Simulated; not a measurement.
Theory: DFT PBE, scalar-relativistic, plane waves, PAW. All cells share a 420 eV cutoff and Γ-centred k meshes spaced at most about 0.3 Å⁻¹ (about 0.25 or finer for metals, 2π included). No spin polarisation.

Each guess is relaxed in cell and atoms at zero pressure, on a coarse mesh first where it starts far from rest and then on a converged one. The steps can't lower the symmetry of the start, but it can rise. Energies are static (0 K, no zero-point motion).

Two unrelaxed guesses for Sn3Te2O:

A.

```cif
data_structure
_symmetry_space_group_name_H-M 'R-3m:H'
_symmetry_Int_Tables_number 166
_cell_length_a 6.2784
_cell_length_b 6.2784
_cell_length_c 15.6145
_cell_angle_alpha 90.000
_cell_angle_beta 90.000
_cell_angle_gamma 120.000
_cell_volume 533.04
loop_
_atom_site_label
_atom_site_type_symbol
_atom_site_symmetry_multiplicity
_atom_site_Wyckoff_symbol
_atom_site_fract_x
_atom_site_fract_y
_atom_site_fract_z
_atom_site_occupancy
Sn1 Sn 9 e 0.00000 0.50000 0.00000 1
Te1 Te 6 c 0.00000 0.00000 0.87742 1
O1 O 3 b 0.66667 0.33333 0.83333 1
```

B.

```cif
data_structure
_symmetry_space_group_name_H-M 'P6mm'
_symmetry_Int_Tables_number 183
_cell_length_a 6.2836
_cell_length_b 6.2836
_cell_length_c 4.4134
_cell_angle_alpha 90.000
_cell_angle_beta 90.000
_cell_angle_gamma 120.000
_cell_volume 150.91
loop_
_atom_site_label
_atom_site_type_symbol
_atom_site_symmetry_multiplicity
_atom_site_Wyckoff_symbol
_atom_site_fract_x
_atom_site_fract_y
_atom_site_fract_z
_atom_site_occupancy
Sn1 Sn 3 c 0.50000 0.50000 0.45952 1
Te1 Te 2 b 0.66667 0.33333 0.96314 1
O1 O 1 a 0.00000 0.00000 0.88881 1
```

Question: Do they relax into the same structure? If not, which is lower?

Answer: No. A ends lower, by 0.39 eV/atom. A: R-3m at 29.6 Å³/atom → R-3m at 25.5 Å³/atom; B: P6mm at 25.2 Å³/atom → P6mm at 32.7 Å³/atom. The shortest distance is 2.75 Å (Sn–O) in the end of A and 2.95 Å (Sn–Te) in the end of B. The end of A holds Te–Te pairs (shortest 2.97 Å); in the end of B the shortest Te–Te distance is 3.69 Å. End of A. Conventional cell: a = 6.742 Å, c = 11.650 Å. Sn has 2 O at 2.75 Å, 2 Te at 3.09 Å, 4 Sn at 3.37 Å and 4 Te at 3.68 Å; Te is surrounded by 1 Te at 2.97 Å and 3 Sn at 3.09 Å; O has 6 Sn at 2.75 Å. End of B. Conventional cell: a = 6.388 Å, c = 5.551 Å. Sn is surrounded by 2 Te at 2.95 Å, 4 Sn at 3.19 Å, 2 O at 3.19 Å and 2 Te at 3.74 Å; around Te lie 3 Sn at 2.95 Å, 3 Te at 3.69 Å and 3 Sn at 3.74 Å; O has 6 Sn at 3.19 Å (long against the sum of covalent radii).

Ends held by symmetry can be saddle points. Neither end is the lowest form computed: that has space group P4/nmm (No. 129) and lies 0.39 eV/atom below the better end. No dispersion correction is applied, so the spacing and binding between layers, chains or molecules are poorly described (P6mm), and this can change margins and order among such cells. Spin–orbit coupling, which can matter for Te, is left out. O stands nearly free of neighbours here, and without spin polarisation the energy of such atoms comes out too high. Some types were kept out of the candidates beforehand, so the set may lack a known form.
